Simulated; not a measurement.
input.yaml

```yaml
crystal:
  lattice:
    - [-1.8788168247, 1.8789941482, 1.3247173369]
    - [1.8789941482, -1.8788168247, 1.3247173369]
    - [3.1577030718, 3.1577030718, -1.3243925686]
  atoms:
    - { symbol: W, position: [2.23358e-05, 0.9999776642, 0.0] }
    - { symbol: W, position: [0.7499776642, 0.2500223358, 0.5] }
hamiltonian:
  xc: lda
  pseudopotentials:
    kind: paw
    paw:
      W: "pseudopotentials/W.paw"
basis:
  ecutwfc: 420
  fft_grid_basis: typed
kpoints:
  mp_grid: { grid: [15, 15, 8], shift: [0, 0, 0] }
magnetization:
  spin_polarized: false
scf:
  occupations: { method: fermi_dirac, width: 0.1 }
  lower_state_search: "off"
output:
  stress: true
```

and its output:

```
Warning: the record states the generating functional pbe (its physics header spells it `PBE`), which answers neither for hamiltonian.xc's functional nor for the lda family's — results may be inconsistent (PPs are generated against a specific XC)
Engine: dft, x86_64-unknown-linux-gnu
Pseudopotentials: kind: paw
Pseudopotential: W, paw, valence charge 14, recommended cutoff 420 eV (normal) 
Functional definition: SPW92
  exchange = slater_x
  correlation = pw_c
Crystal: 2 atoms, lattice volume = 31.439 Å³
Basis set: ecut = 420 eV, 603 PW (Γ)
Bands: 18, of which v1, the nominal top of the filled ones, is band 14 counted from 1 (13 counted from 0)
Symmetry: 4 space group operations
Space group: C2/c (ITA 15), of the structure as read, at distance tolerance 3.2e-5 Å
k-points: 488 of 1800
Non-local potential: W, projectors of the file, l = 0: 3, l = 1: 2, l = 2: 2, l = 3: 1
PAW form: soft (Blöchl's): semilocal exchange-correlation on the pseudo side does not see the compensation charge
PAW frozen core: W, regenerated for the run's functional, and the local potential with it (the file was generated under x = pbe(κ = 0.804, μ = 0.2195149727645171), c = pbe(β = 0.06672455060314922))
PAW one-centre angular grid: W, 590 points (default); XC on 64 Gauss nodes
Initial density: superposition of atomic densities (neutral atoms: chi_scale 0, normalization atom), corrected by the library's trained network
Initial wavefunctions: pseudopotential atomic-orbital guess
Functional: x = slater, c = lda
SCF iter   1: F=—  HF=-20259.121213 eV  |F-HF|=—  |Δ(HF+E_count)|=         —  Δρ=6.97e-3  dr2=8.12e-3  ethr=1.77e-3  ⟨swp⟩=5.1  Hψ=37013  notcnv=0
SCF iter   2: F=—  HF=-20259.120470 eV  |F-HF|=—  |Δ(HF+E_count)|=   7.42e-4  Δρ=4.14e-3  dr2=3.12e-3  ethr=2.90e-5  ⟨swp⟩=2.0  Hψ=14106  notcnv=0
SCF iter   3: F=—  HF=-20259.119695 eV  |F-HF|=—  |Δ(HF+E_count)|=   7.75e-4  Δρ=3.25e-4  dr2=1.66e-5  ethr=1.12e-5  ⟨swp⟩=2.0  Hψ=11759  notcnv=0
SCF iter   4: F=—  HF=-20259.119688 eV  |F-HF|=—  |Δ(HF+E_count)|=   6.91e-6  Δρ=7.03e-5  dr2=1.39e-6  ethr=5.94e-8  ⟨swp⟩=2.0  Hψ=15709  notcnv=0
iter 5 did not close the SCF: its close was put off for the readings that it lacked (scf_convergence_deferred on its scf_iter line)
SCF iter   5: F=-20259.119688 eV  HF=-20259.119688 eV  |F-HF|=2.00e-8  |Δ(HF+E_count)|=   4.95e-7  Δρ=1.36e-5  dr2=3.97e-8  ethr=4.98e-9  ⟨swp⟩=3.0  Hψ=15942  notcnv=0
SCF iter   6: F=-20259.119688 eV  HF=-20259.119688 eV  |F-HF|=9.46e-11  |Δ(HF+E_count)|=   7.18e-9  Δρ=1.98e-6  dr2=5.47e-10  ethr=1.42e-10  ⟨swp⟩=2.1  Hψ=31147  notcnv=0
SCF 1 converged in 6 iterations: F = -20259.119688 eV  dr2 = 5.47e-10
SCF converged after 6 iterations
Free energy (F): -20259.119688 eV
Harris-Foulkes:  -20259.119688 eV  (|F-HF|=9.46e-11)
Internal energy: -20259.084249 eV  (E = F + TS)
E sigma→0 (E₀):  -20259.101968 eV
Entropy (-TS):   -0.035439 eV (-17.720 meV/atom)
Fermi energy:    22.193893 eV
--- Per-component energies (eV) ---
  E_band       = -165.478386
  E_kinetic    = 903.508454
  E_local      = -1213.138335  (includes V_loc(G=0)·N_el)
  E_nonlocal   = 13.641710
  E_hartree    = 434.954642
  E_xc         = -530.753556
  E_vxc        = -478.739572  (∫ρ·V_xc dr)
  E_paw        = -16619.617549  (= ΣΔE_a)
  E_vpaw       = -260.659339  (= ΣTr[D̂ρ^β])
  E_aug_tail   = -0.000115  (compensation charges beyond the density's cutoff)
  E_ewald      = -3248.245806
  E_core_change = 0.566306  (= ΣΔE_core)
  E_smearing   = -0.035439  (= −TS)
  E_closure    = 0.000000  (closes the sum)
  Σ components = -20259.119688   (vs F -20259.119688, Δ=0.00e0)
--- Stress (GPa, compression-positive) ---
        0.053096      -0.196139      -0.017655
       -0.196139       0.053096      -0.017655
       -0.017655      -0.017655      -0.204888
  P = ⅓ Tr σ = -0.0329 GPa (-0.329 kbar)
```

Run time: the run behind this (2 atoms in its input) took 3.5 s of wall time on 2 threads (processor not recorded). The program was a development build.
